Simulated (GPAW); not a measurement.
# Mg15CuO16 (MgO32 Cu1): moments or none

Aim: find out whether Mg15CuO16 (MgO32 Cu1) carries moments when they start parallel, and what they gain.

Method: PBE; plane waves with GPAW's PAW setups, scalar-relativistic, in GPAW 26.7.0.

**1. The starting structure**

Symmetry: P4/mmm, No. 123, tetragonal system. Conventional cell: a = 8.424 Å, b = 8.424 Å, c = 4.212 Å, α = 90.00°, β = 90.00°, γ = 90.00°. Nearest to Cu lie 6 O at 2.11 Å. Nearest to O lie 5 Mg at 2.11 Å and 1 Cu at 2.11 Å. Mg has 6 O at 2.11 Å nearest. Nearest to O lie 6 Mg at 2.11 Å. O has 4 Mg at 2.11 Å and 2 Cu at 2.11 Å nearest. Mg has 6 O at 2.11 Å nearest. substitutional dopants on the host's lattice, its constants typed without a cited source, atoms not relaxed. Farther neighbours and most contacts between anions are not listed.

The cell is a made-up one and need not be a known phase.

**2. Order 1, typed as ferro +**

The parallel start comes first: it fits the smallest cell, keeps the most symmetry and shows whether parallel moments form.

The input, order1.py:

```python
import json
import numpy as np
from ase import Atoms
from ase.parallel import paropen, parprint
from gpaw import GPAW

atoms = Atoms(['Cu', 'O', 'Mg', 'O', 'Mg', 'O', 'Mg', 'O', 'Mg', 'O', 'Mg', 'O', 'Mg', 'O', 'Mg', 'O', 'Mg', 'O', 'Mg', 'O', 'Mg', 'O', 'Mg', 'O', 'Mg', 'O', 'Mg', 'O', 'Mg', 'O', 'Mg', 'O'],
    cell=[[8.424, 0.0, 0.0],
         [0.0, 8.424, 0.0],
         [0.0, 0.0, 4.212]],
    scaled_positions=[[0.0, 0.0, 0.0],
         [0.25, 0.0, 0.0],
         [0.0, 0.25, 0.5],
         [0.25, 0.25, 0.5],
         [0.25, 0.0, 0.5],
         [0.0, 0.0, 0.5],
         [0.25, 0.25, 0.0],
         [0.0, 0.25, 0.0],
         [0.0, 0.5, 0.0],
         [0.25, 0.5, 0.0],
         [0.0, 0.75, 0.5],
         [0.25, 0.75, 0.5],
         [0.25, 0.5, 0.5],
         [0.0, 0.5, 0.5],
         [0.25, 0.75, 0.0],
         [0.0, 0.75, 0.0],
         [0.5, 0.0, 0.0],
         [0.75, 0.0, 0.0],
         [0.5, 0.25, 0.5],
         [0.75, 0.25, 0.5],
         [0.75, 0.0, 0.5],
         [0.5, 0.0, 0.5],
         [0.75, 0.25, 0.0],
         [0.5, 0.25, 0.0],
         [0.5, 0.5, 0.0],
         [0.75, 0.5, 0.0],
         [0.5, 0.75, 0.5],
         [0.75, 0.75, 0.5],
         [0.75, 0.5, 0.5],
         [0.5, 0.5, 0.5],
         [0.75, 0.75, 0.0],
         [0.5, 0.75, 0.0]],
    pbc=True,
    magmoms=[1.0, 0.0, 0.0, 0.0, 0.0, 0.0, 0.0, 0.0, 0.0, 0.0, 0.0, 0.0, 0.0, 0.0, 0.0, 0.0, 0.0, 0.0, 0.0, 0.0, 0.0, 0.0, 0.0, 0.0, 0.0, 0.0, 0.0, 0.0, 0.0, 0.0, 0.0, 0.0])
atoms.calc = GPAW(mode={'name': 'pw', 'ecut': 600},
    xc='PBE',
    kpts={'size': (3, 3, 6), 'gamma': True},
    occupations={'name': 'fermi-dirac', 'width': 0.05},
    convergence={'density': 1e-05, 'energy': 1e-05},
    maxiter=200,
    mixer={'name': 'pulay', 'beta': 0.05, 'nmaxold': 6, 'weight': 50},
    symmetry={'tolerance': 1e-4},
    txt='order1.txt')
e = atoms.get_potential_energy(force_consistent=True)
res = {'free_energy': e, 'energy_sigma0': atoms.get_potential_energy(), 'fermi_energy': atoms.calc.get_fermi_level()}
res['moments'] = atoms.get_magnetic_moments().tolist()
res['total'] = atoms.get_magnetic_moment()
parprint('site moments (muB):', np.round(res['moments'], 3))
parprint(f"total moment: {res['total']:.3f} muB")
parprint(f'free energy: {e:.6f} eV')
atoms.calc.write('order1.gpw')
with paropen('results.json', 'w') as f:
    json.dump(res, f)
```

The run is started by

```bash
$ OMP_NUM_THREADS=1 mpirun -n 4 gpaw python order1.py > order1.log
```

Numbers of over 12 decimals in the logs are rounded to 6 here.

What it wrote:

```text
site moments (muB): [ 0.601  0.039 -0.001 -0.    -0.001  0.079 -0.     0.039  0.004  0.002
 -0.001 -0.    -0.     0.003 -0.     0.039  0.004  0.039 -0.    -0.
 -0.001  0.003 -0.     0.002  0.     0.002 -0.    -0.    -0.     0.
 -0.     0.002]
total moment: 0.970 muB
free energy: -191.136843 eV

--- order1.txt ---
Input parameters:
  mode=PW(ecut=600),
  convergence={'density': 1e-05, 'energy': 1e-05},
  kpts=MonkhorstPack(size=(3, 3, 6), gamma=True),
  maxiter=200,
  mixer=Pulay(name='pulay', nmaxold=6, beta=0.05, weight=50, sigma=0.015, g_ss=None),
  occupations=Occupations(name='fermi-dirac', width=0.05),
  symmetry=Symmetry(tolerance=0.0001),
  xc=XC(name='PBE')

Diagonalizing LCAO Hamiltonian
Converting LCAO to pw mode
      .--------------------.
     /|                    |
    / |                    |
   /  |                    |
  /  Mg   O    Mg   O      |
 *  O .--Mg---O----Mg------.
 |Mg O O  Mg MgO  O Mg    /
 O  MgMg O O  Mg MgO     /
 | /                    /
 |/    Mg    O    Mg   /
 Cu---O----Mg----O----*

Atoms  # Å, Bohr magnetons
|    | symbol |        x |        y |        z |    initial magnetic moments |
|----|--------|----------|----------|----------|-----------------------------|
|  0 |     Cu | 0.000000 | 0.000000 | 0.000000 | ( 0.0000,  0.0000,  1.0000) |
|  1 |      O | 2.106000 | 0.000000 | 0.000000 | ( 0.0000,  0.0000,  0.0000) |
|  2 |     Mg | 0.000000 | 2.106000 | 2.106000 | ( 0.0000,  0.0000,  0.0000) |
|  3 |      O | 2.106000 | 2.106000 | 2.106000 | ( 0.0000,  0.0000,  0.0000) |
|  4 |     Mg | 2.106000 | 0.000000 | 2.106000 | ( 0.0000,  0.0000,  0.0000) |
|  5 |      O | 0.000000 | 0.000000 | 2.106000 | ( 0.0000,  0.0000,  0.0000) |
|  6 |     Mg | 2.106000 | 2.106000 | 0.000000 | ( 0.0000,  0.0000,  0.0000) |
|  7 |      O | 0.000000 | 2.106000 | 0.000000 | ( 0.0000,  0.0000,  0.0000) |
|  8 |     Mg | 0.000000 | 4.212000 | 0.000000 | ( 0.0000,  0.0000,  0.0000) |
|  9 |      O | 2.106000 | 4.212000 | 0.000000 | ( 0.0000,  0.0000,  0.0000) |
| 10 |     Mg | 0.000000 | 6.318000 | 2.106000 | ( 0.0000,  0.0000,  0.0000) |
| 11 |      O | 2.106000 | 6.318000 | 2.106000 | ( 0.0000,  0.0000,  0.0000) |
| 12 |     Mg | 2.106000 | 4.212000 | 2.106000 | ( 0.0000,  0.0000,  0.0000) |
| 13 |      O | 0.000000 | 4.212000 | 2.106000 | ( 0.0000,  0.0000,  0.0000) |
| 14 |     Mg | 2.106000 | 6.318000 | 0.000000 | ( 0.0000,  0.0000,  0.0000) |
| 15 |      O | 0.000000 | 6.318000 | 0.000000 | ( 0.0000,  0.0000,  0.0000) |
| 16 |     Mg | 4.212000 | 0.000000 | 0.000000 | ( 0.0000,  0.0000,  0.0000) |
| 17 |      O | 6.318000 | 0.000000 | 0.000000 | ( 0.0000,  0.0000,  0.0000) |
| 18 |     Mg | 4.212000 | 2.106000 | 2.106000 | ( 0.0000,  0.0000,  0.0000) |
| 19 |      O | 6.318000 | 2.106000 | 2.106000 | ( 0.0000,  0.0000,  0.0000) |
| 20 |     Mg | 6.318000 | 0.000000 | 2.106000 | ( 0.0000,  0.0000,  0.0000) |
| 21 |      O | 4.212000 | 0.000000 | 2.106000 | ( 0.0000,  0.0000,  0.0000) |
| 22 |     Mg | 6.318000 | 2.106000 | 0.000000 | ( 0.0000,  0.0000,  0.0000) |
| 23 |      O | 4.212000 | 2.106000 | 0.000000 | ( 0.0000,  0.0000,  0.0000) |
| 24 |     Mg | 4.212000 | 4.212000 | 0.000000 | ( 0.0000,  0.0000,  0.0000) |
| 25 |      O | 6.318000 | 4.212000 | 0.000000 | ( 0.0000,  0.0000,  0.0000) |
| 26 |     Mg | 4.212000 | 6.318000 | 2.106000 | ( 0.0000,  0.0000,  0.0000) |
| 27 |      O | 6.318000 | 6.318000 | 2.106000 | ( 0.0000,  0.0000,  0.0000) |
| 28 |     Mg | 6.318000 | 4.212000 | 2.106000 | ( 0.0000,  0.0000,  0.0000) |
| 29 |      O | 4.212000 | 4.212000 | 2.106000 | ( 0.0000,  0.0000,  0.0000) |
| 30 |     Mg | 6.318000 | 6.318000 | 0.000000 | ( 0.0000,  0.0000,  0.0000) |
| 31 |      O | 4.212000 | 6.318000 | 0.000000 | ( 0.0000,  0.0000,  0.0000) |

Unit cell  # Å
| periodic |        x |        y |        z |  lengths |    angles |
|----------|----------|----------|----------|----------|-----------|
|      yes | 8.424000 | 0.000000 | 0.000000 | 8.424000 | 90.000000 |
|      yes | 0.000000 | 8.424000 | 0.000000 | 8.424000 | 90.000000 |
|      yes | 0.000000 | 0.000000 | 4.212000 | 4.212000 | 90.000000 |

Number of symmetries: 16

BZ-sampling:
  Number of BZ points: 54
  Number of IBZ points: 12

  Monkhorst-Pack size: [3, 3, 6]
  Monkhorst-Pack shift: [0.0, 0.0, 0.083333]

K-points  # in reciprocal-cell coordinates
|     |                                coordinates |     weight |
|-----|--------------------------------------------|------------|
|   0 | (  0.00000000,   0.00000000,   0.00000000) | 0.01851852 |
|   1 | (  0.00000000,   0.00000000,   0.16666667) | 0.03703704 |
|   2 | (  0.00000000,   0.00000000,   0.33333333) | 0.03703704 |
|   3 | (  0.00000000,   0.00000000,   0.50000000) | 0.01851852 |
|   4 | (  0.33333333,   0.00000000,   0.00000000) | 0.07407407 |
|   5 | (  0.33333333,   0.00000000,   0.16666667) | 0.14814815 |
|   6 | (  0.33333333,   0.00000000,   0.33333333) | 0.14814815 |
|   7 | (  0.33333333,   0.00000000,   0.50000000) | 0.07407407 |
|   8 | (  0.33333333,   0.33333333,   0.00000000) | 0.07407407 |
|   9 | (  0.33333333,   0.33333333,   0.16666667) | 0.14814815 |
| ... |                                            |            |
|  11 | (  0.33333333,   0.33333333,   0.50000000) | 0.07407407 |

Plane wave coefficients: 10005
Cutoff: 600.0 eV

Spin-components: 2 (collinear spins)
Bands:           159
Projectors:      161
Spin-degeneracy: 1
Datatype:        complex128

Parallelization:
  kpt:    4
  domain: 1
  band:   1

Density:
  Valence electrons: 257.0
  Components: 2
  Grid points: [48 48 24]
  Charge: 0.0  # |e|

Potential:
  Grid points: [48 48 24]

species:
  Cu:
    name:    Copper
    Z:       29.0
    valence: 11
    core:    18
    charge:  0.0  # [|e|]
    compensation charges:
      type: gauss
      rc: 0.33  # [Å]
      lmax: 2
    cutoffs:
      filter: 2.06  # [Å]
      core: 2.43  # [Å]
    projectors
    | kind |    occ | energy [eV] | rcut [Å] |
    |------|--------|-------------|----------|
    |   4s |  1.000 |      -4.609 |    1.164 |
    |   4p |  0.000 |      -0.698 |    1.164 |
    |   3d | 10.000 |      -5.039 |    1.058 |
    |    s |        |      22.603 |    1.164 |
    |    p |        |      26.513 |    1.164 |
    |    d |        |      22.172 |    1.058 |

    Using partial waves for Cu as LCAO basis

  O:
    name:    Oxygen
    Z:       8.0
    valence: 6
    core:    2
    charge:  0.0  # [|e|]
    compensation charges:
      type: gauss
      rc: 0.21  # [Å]
      lmax: 2
    cutoffs:
      filter: 1.17  # [Å]
      core: 0.83  # [Å]
    projectors
    | kind |    occ | energy [eV] | rcut [Å] |
    |------|--------|-------------|----------|
    |   2s |  2.000 |     -23.961 |    0.688 |
    |   2p |  4.000 |      -9.029 |    0.598 |
    |    s |        |       3.251 |    0.688 |
    |    p |        |      18.182 |    0.598 |
    |    d |        |       0.000 |    0.619 |

    Using partial waves for O as LCAO basis

  Mg:
    name:    Magnesium
    Z:       12.0
    valence: 10
    core:    2
    charge:  0.0  # [|e|]
    compensation charges:
      type: gauss
      rc: 0.33  # [Å]
      lmax: 2
    cutoffs:
      filter: 1.86  # [Å]
      core: 0.54  # [Å]
    projectors
    | kind |    occ | energy [eV] | rcut [Å] |
    |------|--------|-------------|----------|
    |   2s |  2.000 |     -79.840 |    1.090 |
    |   3s |  2.000 |      -4.705 |    1.090 |
    |   2p |  6.000 |     -46.613 |    1.085 |
    |   3p |  0.000 |      -1.330 |    1.085 |
    |    d |        |       0.000 |    1.037 |

    Using partial waves for Mg as LCAO basis

Reference energy: -159419.761989  # eV

eigensolver:
  PPCG
  Converge bands: occupied
  niter=2

density mixing:
  Pulay-Mixer
  Linear mixing parameters: 0.05
  Old densities: 6
  Fourier metric: weight=50, sigma=0.015

occupation numbers:
  Fermi-Dirac:
    width: 0.0500  # eV

poisson solver:
  ecut: 4800.0  # eV

xc functional:
  name: PBE with 2 nearest neighbor stencil

convergence criteria:
- Maximum integral of absolute [dens]ity change: 1e-05 electrons / valence electron
- Maximum [total energy] change in last 3 cyles: 1e-05 eV / valence electron
- Maximum integral of absolute [eigenst]ate change: 4e-08 eV^2 / valence electron
maximum number of iterations: 200

SCF iterations
|iter     |      energy | eigst |  dens |  magmom |
|---------|-------------|-------|-------|---------|
|iter:   1|       0s | -214.226561 | +0.84 |       |  +0.9900|
|iter:   2|      25s | -206.767214 | -0.35 | -0.95 |  +0.9676|
|iter:   3|      49s | -196.785073 | -0.22 | -1.01 |  +0.8825|
|iter:   4|      73s | -191.277657 | +0.15 | -1.16 |  +0.7209|
|iter:   5|      98s | -190.946524 | -1.07 | -1.43 |  +0.6311|
|iter:   6|     122s | -191.177951 | -1.76 | -1.57 |  +0.5969|
|iter:   7|     146s | -191.469944 | -1.11 | -1.64 |  +0.5617|
|iter:   8|     171s | -191.133748 | -1.71 | -1.95 |  +0.5466|
|iter:   9|     195s | -191.099563 | -1.85 | -2.39 |  +0.5647|
|iter:  10|     219s | -191.099349 | -2.38 | -2.54 |  +0.5825|
[... 14 iterations left out ...]
|iter:  25|     583s | -191.118643c| -5.43 | -3.71 |  +0.9599|
|iter:  26|     607s | -191.118750c| -5.90 | -3.95 |  +0.9720|
|iter:  27|     631s | -191.118748c| -6.49 | -4.17 |  +0.9726|
|iter:  28|     655s | -191.118736c| -7.12 | -4.26 |  +0.9711|
|iter:  29|     680s | -191.118735c| -6.76 | -4.30 |  +0.9703|
|iter:  30|     692s | -191.118735c| -7.60c| -4.59 |  +0.9703|
|iter:  31|     717s | -191.118737c| -7.42c| -4.60 |  +0.9693|
|iter:  32|     728s | -191.118736c| -8.00c| -4.86 |  +0.9694|
|iter:  33|     752s | -191.118743c| -7.58c| -4.87 |  +0.9696|
|iter:  34|     764s | -191.118745c| -8.29c| -5.17c|  +0.9696|

Converged in 34 steps
Energy contributions relative to reference atoms: (reference = -159419.761989)

Energy contributions:
  Kinetic:         179.528970
  Coulomb:        -150.903008
  Zero:              1.838733
  External:          0.000000
  Xc:             -221.565342
  Entropy:          -0.036196
  Spinorbit:         0.000000
  ----------------------------
  Free energy:    -191.136843
  Extrapolated:   -191.118745

dipole moment: (-148.909192, -148.909192, -145.841579)  # |e|*Ang

Total magnetic moment: (0.000000, 0.000000, 0.969640)

Local magnetic moments
|        x |        y |         z |
|----------|----------|-----------|
| 0.000000 | 0.000000 |  0.601399 |  # Cu   0
| 0.000000 | 0.000000 |  0.038634 |  # O    1
| 0.000000 | 0.000000 | -0.000714 |  # Mg   2
| 0.000000 | 0.000000 | -0.000302 |  # O    3
| 0.000000 | 0.000000 | -0.000714 |  # Mg   4
| 0.000000 | 0.000000 |  0.078546 |  # O    5
| 0.000000 | 0.000000 | -0.000378 |  # Mg   6
| 0.000000 | 0.000000 |  0.038634 |  # O    7
| 0.000000 | 0.000000 |  0.003652 |  # Mg   8
| 0.000000 | 0.000000 |  0.001545 |  # O    9
| 0.000000 | 0.000000 | -0.000714 |  # Mg  10
| 0.000000 | 0.000000 | -0.000302 |  # O   11
| 0.000000 | 0.000000 | -0.000040 |  # Mg  12
| 0.000000 | 0.000000 |  0.003287 |  # O   13
| 0.000000 | 0.000000 | -0.000378 |  # Mg  14
| 0.000000 | 0.000000 |  0.038634 |  # O   15
[...]
| 0.000000 | 0.000000 | -0.000378 |  # Mg  22
| 0.000000 | 0.000000 |  0.001545 |  # O   23
| 0.000000 | 0.000000 |  0.000098 |  # Mg  24
| 0.000000 | 0.000000 |  0.001545 |  # O   25
| 0.000000 | 0.000000 | -0.000040 |  # Mg  26
| 0.000000 | 0.000000 | -0.000302 |  # O   27
| 0.000000 | 0.000000 | -0.000040 |  # Mg  28
| 0.000000 | 0.000000 |  0.000082 |  # O   29
| 0.000000 | 0.000000 | -0.000378 |  # Mg  30
| 0.000000 | 0.000000 |  0.001545 |  # O   31

Fermi level: 6.726
Eigenvalues  # (at kpt = [0.000, 0.000, 0.000])
| band index |      eig [eV] | occ [0-1] |      eig [eV] | occ [0-1] |
|------------|---------------|-----------|---------------|-----------|
|          0 |       -67.540 |     1.000 |       -67.538 |     1.000 |
|        ... |               |           |               |           |
|        121 |         4.552 |     1.000 |         4.882 |     1.000 |
|        122 |         4.628 |     1.000 |         4.882 |     1.000 |
|        123 |         4.628 |     1.000 |         4.926 |     1.000 |
|        124 |         4.847 |     1.000 |         4.926 |     1.000 |
|        125 |         4.892 |     1.000 |         4.926 |     1.000 |
|        126 |         4.892 |     1.000 |         5.104 |     1.000 |
|        127 |         4.893 |     1.000 |         5.523 |     1.000 |
|        128 |         5.907 |     1.000 |         6.667 |     0.765 |
|        129 |         9.559 |     0.000 |         9.581 |     0.000 |
|        130 |        12.555 |     0.000 |        12.632 |     0.000 |
|        131 |        13.022 |     0.000 |        13.035 |     0.000 |
|        132 |        13.022 |     0.000 |        13.035 |     0.000 |
|        133 |        13.061 |     0.000 |        13.090 |     0.000 |
|        134 |        14.152 |     0.000 |        14.187 |     0.000 |
|        135 |        14.267 |     0.000 |        14.272 |     0.000 |
|        136 |        14.267 |     0.000 |        14.272 |     0.000 |
|        ... |               |           |               |           |
|        158 |        18.001 |     0.000 |        17.193 |     0.000 |

No gap
No difference between direct/indirect transitions
```

The job ended after 14 min (4 MPI ranks of Arm Neoverse V2, shared host; peak memory 2.4 GiB).

Spin moment in the augmentation sphere by element, in μB:

```tsv
element	atoms	mean	spread (r.m.s.)	least	largest
Cu	1	0.601	0.000	0.601	0.601
O	16	0.015	0.023	0.000	0.079
Mg	15	0.000	0.001	-0.001	0.004
```

The atoms farthest from the mean of their element:

```tsv
atom	x, y, z (Å)	spin moment in the augmentation sphere (μB)
O6	0.00, 0.00, 2.11	0.079
O2	2.11, 0.00, 0.00	0.039
O8	0.00, 2.11, 0.00	0.039
O16	0.00, 6.32, 0.00	0.039
O18	6.32, 0.00, 0.00	0.039
O12	2.11, 6.32, 2.11	0.000
O20	6.32, 2.11, 2.11	0.000
O4	2.11, 2.11, 2.11	0.000
```

Numbers from this step:

* magnetization: 0.9696 μB
* final state: ferromagnetic

After 34 cycles the largest moment stands at 0.601 μB.

(Part 1 of 2 ends here.)

[Logs and program files are shortened in this print: banners, set-up blocks, solver, clock and traceback lines can be left out without a mark of their own.]

[Logs are printed without paths, hosts, clocks, repeated set-up lines and the standing remarks that a program may print on its own settings, such as how far it seeks lower states.]

[Hosts, paths, dates, database ids (printed as entryN), source tags and the programs' standing remarks are cut or masked in the printed files.]

[Where a cell is said to come from a database of computed structures, the database is the Materials Project.]
